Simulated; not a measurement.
4 guesses for HoNbSe3 and where they end

All numbers below come from DFT PBE, scalar-relativistic, plane waves, PAW, and for the lanthanide a 4f-in-core norm-conserving potential. All cells share a 690 eV cutoff and Γ-centred k meshes spaced at most about 0.3 Å⁻¹ (about 0.25 or finer for metals, 2π included). Collinear spin in cells that started with moments and kept them past the coarse steps, no spin elsewhere.

Each guess was relaxed in cell and atoms at zero pressure, within the symmetry of its start. All energies are static (0 K, no zero-point motion). Coordination counts Se atoms around Ho and Nb (those within 1.25 times the shortest such distance or 1.15 times the sum of covalent radii, 1.27 where that leaves under three; a plus sign parts nearer from farther groups; the shortest distance is added where it exceeds 1.18 times the sum of covalent radii).

```csv
guess,made from,start group,V start (Å³/atom),end group,V end (Å³/atom),coordination at the end,gap on mesh (eV),E over the lowest end (meV/atom)
1,random cell,P4/mmm,28.6,P4/mmm,34.1,"Ho 8 from 3.8 Å, Nb 2",0,1026
2,RbGeI3 type,Pm-3m,26.2,?,?,?,?,?
3,PrBPt3 type,P4mm,24.3,P4mm,31.2,"Ho 4, Nb 1+4",0,0
4,random cell,P6mm,31.1,P6mm,29.8,"Ho 1+6, Nb 1+6",0,627
```

Guess 2 as it starts:

```cif
data_structure
_symmetry_space_group_name_H-M 'P 1'
_symmetry_Int_Tables_number 1
_cell_length_a 5.0787
_cell_length_b 5.0787
_cell_length_c 5.0787
_cell_angle_alpha 90.000
_cell_angle_beta 90.000
_cell_angle_gamma 90.000
_cell_volume 130.99
loop_
_atom_site_label
_atom_site_type_symbol
_atom_site_fract_x
_atom_site_fract_y
_atom_site_fract_z
_atom_site_occupancy
Ho1 Ho 0.50000 0.50000 0.50000 1
Nb1 Nb 0.00000 0.00000 0.00000 1
Se1 Se 0.50000 0.00000 0.00000 1
Se2 Se 0.00000 0.00000 0.50000 1
Se3 Se 0.00000 0.50000 0.00000 1
```

Q: Fill in the missing row: what does this guess relax into, and where does it rank?

A: It ends in the cubic perovskite type, space group Pm-3m (No. 221), with a = 5.011 Å, 25.2 Å³/atom and no gap. It lies 282 meV/atom over the lowest end, above guess 3 and below guess 4. Counting Se atoms around Ho and Nb, this end has Ho 12, Nb 6 and the lowest (guess 3) has Ho 4, Nb 1+4.

```
Ho Nb Se
1.0
     5.01116    0.00000    0.00000
     0.00000    5.01116    0.00000
     0.00000    0.00000    5.01116
Ho Nb Se
1 1 3
Direct
  0.50000 0.50000 0.50000
  0.00000 0.00000 0.00000
  0.50000 0.00000 0.00000
  0.00000 0.00000 0.50000
  0.00000 0.50000 0.00000
```

Energies over the elements count from the elements' standard structures at the same level, with no fitted energy shifts.

Q: Is the lowest end bound against the elements?

A: Yes: its formation energy is −0.86 eV/atom. A negative formation energy is needed for stability but isn't enough: competing phases decide.

Weakly bound directions are ill-defined at this level, which has no dispersion term (P4mm), and this can change margins and order among such cells. A magnetic state wasn't ruled out in cells without spin, among them P6mm. The reference form of Se is held partly by dispersion forces, which this level lacks. Cells relaxed within their symmetry can be saddle points. A lower structure may well exist outside this small set. Some types were kept out of the candidates beforehand, so the set may lack a known form.

The lanthanide is trivalent by construction, without f bands, f moments or other valences. The reference runs of the other elements, and any phases without the lanthanide, used 420 eV, which shifts energies against them by under 10 meV/atom. The lanthanide's reference is the lowest of its hcp, dhcp and fcc cells.

Timing: 4 of the runs behind this (PBE cell relaxation; inputs of 5 atoms) took 3.7 to 8.8 min of wall time each, on one thread of Intel Xeon at 2.7 GHz. Launch command: `dft run input.yaml --threads 1 --pin off --max-ram 2560MiB --backend cpu --events-out ev --progress --plain --runs-dir out`. The hosts were shared with other jobs. The program was a development build.
